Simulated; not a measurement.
# A series in volume scale on Sr

Plane-wave DFT, scalar-relativistic PAW made under PBE with cores redone for the functional, no dispersion; the given relaxed cell is scaled uniformly, energy at zero smearing counts from the unscaled cell, pressure at the given Fermi-Dirac smearing is positive in compression. The results are calculated, by an electronic-structure code.

The cell before it is scaled or strained (space group P6_3/mmc, No. 194):
```
CELL_PARAMETERS angstrom
4.35710 0.00000 0.00000
-2.17860 3.77340 0.00000
0.00000 0.00000 7.14250
ATOMIC_POSITIONS crystal
Sr 0.33333 0.66667 0.25000
Sr 0.66667 0.33333 0.75000
```

Settings of every row: spin polarised no; functional RPBE; wave cutoff 420 eV; smearing width 0.1 eV; k mesh 10x10x5.

Atom starting moment: 0 on all atoms.

Limits: the cell comes from a prototype or a list of computed structures and needn't be the stable phase.

```csv
row,volume scale,V (Å³/atom),energy change per atom (meV),pressure (GPa)
1,0.88,51.669,34.02,1.7
2,0.92,54.018,14.36,1.04
3,0.96,56.367,?,?
4,1.04,61.064,2.91,-0.39
5,1.08,63.412,11.23,-0.73
6,1.12,65.761,24.13,-1.02
```

Question: what energy change per atom and pressure should row 3 give?

Worked fit of energy change per atom. Take u = (V_r/V)^(2/3) − 1 with V_r = 61.064 Å³ an atom, which is twice the finite (Eulerian) strain; such expansions in the strain, on which the Birch-Murnaghan equation of state is built, carry the rest volume and the bulk modulus. The shown rows have u = 0.11782, 0.08517, 0, -0.02484, -0.0482. Least squares give energy change per atom = 3.111 − 229.596 × u + 4192.13 × u² meV; a straight line predicts inner rows, each left out in turn, worse (root mean square 12 against 0.55 meV). The rows lie off it by -0.23, 0.39, -0.20, -0.17, 0.21 (root mean square 0.25 meV). The withheld row has u = 0.05481, so the fit gives 3.111 − 229.596 × (0.05481) + 4192.13 × (0.05481)² = 3.12 meV.

The calculation gave 3.45 meV. The fit lies 0.33 meV (9.6 % of the value, 1.1 % of the column's range) below it; its largest miss of a shown row is 0.39 meV.

Worked fit of pressure. Take u = (V_r/V)^(2/3) − 1 with V_r = 61.064 Å³ an atom, which is twice the finite (Eulerian) strain; such expansions in the strain, on which the Birch-Murnaghan equation of state is built, carry the rest volume and the bulk modulus. The shown rows have u = 0.11782, 0.08517, 0, -0.02484, -0.0482. Least squares give pressure = −0.391 + 14.404 × u + 28.28 × u² GPa; a straight line predicts inner rows, each left out in turn, worse (root mean square 0.08 against 0.0019 GPa). All shown rows lie on it to the printed digit. The pressure vanishes at u = 0.0258, or V = 58.77 Å³ an atom, and there the bulk modulus at fixed shape and fractions is B = −V dP/dV = (2/3)(1 + u) dP/du = 10.9 GPa. Letting shape and atoms relax would as a rule lower it, by much in layered, chain or molecular crystals. The withheld row has u = 0.05481, so the fit gives −0.391 + 14.404 × (0.05481) + 28.28 × (0.05481)² = 0.48 GPa.

The calculation gave 0.49 GPa. The fit lies 0.01 GPa (0.37 % of the column's range) below it, one unit of the last digit.

Run times: 7 timed runs behind this (RPBE equation of state; inputs of 2 atoms) took 1.6 to 2.8 s of wall time each (median 1.8 s), on 2 threads of Arm Neoverse V1. The hosts were shared with other jobs. The program was a development build.
